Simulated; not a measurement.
**ZrO2 (fluorite): a single-point run**

Wanted: a converged single-point run for ZrO2 (fluorite), and a check of what comes out. The structure is shown as the input types it.

Program: an electronic-structure code. Level of theory: DFT r2SCAN, scalar-relativistic, plane waves, PAW. These are calculated values, not measurements.

1 further run of the same task is left out (it didn't finish). Runs told in other sessions of the task aren't counted.

### 1 The structure to begin with

It takes space group Fm-3m (No. 225, cubic). The conventional cell has a = 3.563 Å, b = 3.563 Å, c = 3.563 Å, α = 90.00°, β = 90.00°, γ = 90.00°. Zr (site symmetry m-3m) is surrounded by 8 O at 1.54 Å. O (site symmetry -43m) is surrounded by 4 Zr at 1.54 Å.

Coordinates:

```cif
data_structure
_symmetry_space_group_name_H-M 'P 1'
_symmetry_Int_Tables_number 1
_cell_length_a 2.5191
_cell_length_b 2.5191
_cell_length_c 2.5191
_cell_angle_alpha 60.000
_cell_angle_beta 60.000
_cell_angle_gamma 60.000
_cell_volume 11.30
loop_
_atom_site_label
_atom_site_type_symbol
_atom_site_fract_x
_atom_site_fract_y
_atom_site_fract_z
_atom_site_occupancy
Zr1 Zr 0.00000 0.00000 0.00000 1
O1 O 0.25000 0.25000 0.25000 1
O2 O 0.75000 0.75000 0.75000 1
```

### 2 Input and run

File input.yaml:

```yaml
crystal:
  lattice:
    - [0.0, 1.78125028, 1.78125028]
    - [1.78125028, 0.0, 1.78125028]
    - [1.78125028, 1.78125028, 0.0]
  atoms:
    - { symbol: Zr, position: [0.0, 0.0, 0.0] }
    - { symbol: O, position: [0.25, 0.25, 0.25] }
    - { symbol: O, position: [0.75, 0.75, 0.75] }
basis:
  ecutwfc: 500
  ecutrho_ratio: 4
kpoints:
  mp_grid: { grid: [8, 8, 8] }
hamiltonian:
  xc: r2scan
scf:
  occupations: { method: gaussian, width: 0.05 }
  max_iter: 60
output:
  forces: true
  stress: true
```

On the command line:

```
> dft run input.yaml --threads 4 --pin off --max-ram 7168MiB --backend cpu --events-out ev --progress --plain --runs-dir out
```

Q: Will this input give a usable result? If not, why, and what should change?

The program finished normally. It gives a pressure of 2221 GPa, which is large; a structure far from rest gives such values too, whatever the setting.

The structure was scaled down until the atoms press into each other. The shortest distance in the input is 1.54 Å, between atoms 1 (Zr) and 2 (O).

Fix: use the intended lattice or bond lengths.

Cost: of two timed runs behind this (inputs of 3 atoms), the shorter took 0.48 s of wall time and the longer 0.78 s, on 4 threads of Arm Neoverse V2. For example: r2SCAN single point, 0.78 s. The hosts were shared, and the program was a development build.
